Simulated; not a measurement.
**What strain does to Cd2SO (ordering on rocksalt)**

Cd2SO as one 4-atom ordering (P4/mmm) on the rocksalt lattice, relaxed with r2SCAN in a PAW code. The symmetry is P4/mmm (No. 123, tetragonal); conventional cell a = 3.651 Å, c = 5.033 Å, 16.77 Å³ an atom. O is surrounded by 6 Cd at 2.52–2.58 Å; Cd is surrounded by 2 O at 2.52 Å and 4 S at 2.58 Å; S is surrounded by 6 Cd at 2.52–2.58 Å; Cd is surrounded by 2 S at 2.52 Å and 4 O at 2.58 Å.

The axes x, y and z are those of this cell:
```xyz
4
Lattice="3.6508 0.0000 0.0000 0.0000 3.6508 0.0000 0.0000 0.0000 5.0329" Properties=species:S:1:pos:R:3 pbc="T T T"
O     0.0000    0.0000    0.0000
Cd    0.0000    0.0000    2.5164
S     1.8254    1.8254    2.5164
Cd    1.8254    1.8254    0.0000
```

Unstrained: With r2SCAN the valence top lies at R and the conduction bottom at Γ, 0.606 eV higher; the smallest vertical gap, at Γ, is 1.560 eV. With HSE06 the valence top lies at R and the conduction bottom at Γ, 1.129 eV higher; the smallest vertical gap, at Γ, is 2.244 eV. Meshes: r2SCAN 8×8×6, HSE06 6×6×4. Strains are changes of length per length, and xy shears are angles. After each strain the atoms were relaxed again with r2SCAN within the symmetry that the strain leaves, so tilts or polar shifts that break it weren't tested; points keep the names that they have in the unstrained zone. Spin-unpolarised throughout. Whether this structure exists isn't addressed.

Changes of the least gap in eV (an overlap counts as a negative gap):

| strain | volume change (%) | space group | r2SCAN | HSE06 | energy rise, r2SCAN (meV/atom) |
| --- | --- | --- | --- | --- | --- |
| epitaxial +0.85 % in the xy plane, free normal strain -0.62 % | +1.1 | P4/mmm | +0.020 | +0.071 | 1.4 |
| xy shear, engineering strain (angle) -3.92 % | 0.0 | Cmmm | -0.022 | -0.010 | 3.3 |

Epitaxial +0.85 % in the xy plane, free normal strain -0.62 %. HSE06: the gap goes from 1.129 to 1.200 eV (+0.071 eV). Stress change with r2SCAN, compression positive: xx -1.44, yy -1.44, zz -0.01 GPa.

Xy shear, engineering strain (angle) -3.92 %. HSE06: the gap goes from 1.129 to 1.119 eV (-0.010 eV). Stress change with r2SCAN, compression positive: xx +0.29, yy +0.29, zz +0.16, xy +1.63 GPa.

The runs are scalar-relativistic, without spin-orbit coupling.

The meshes of the hybrids are coarse, so their gaps aren't converged to the digits shown.

Time and hardware: 9 timed runs behind this (inputs of 4 atoms) took 5.2 to 96 s of wall time each (median 23 s), on 2 to 4 threads of Arm Neoverse V2 (where recorded). Among them: r2SCAN single point (3 runs), 5.2 to 10 s each on 2 to 4 threads; r2SCAN relaxation, 23 s on 2 threads; HSE06 single point (3 runs), 46 to 96 s each on 2 to 4 threads. Launch command of the longest: `dft run input.yaml --threads 2 --pin off --max-ram 2211MiB --backend cpu --events-out ev --progress --plain --runs-dir out`. Each time covers all that its run computed. Some hosts were shared, so the times are rough. The program was a development build.
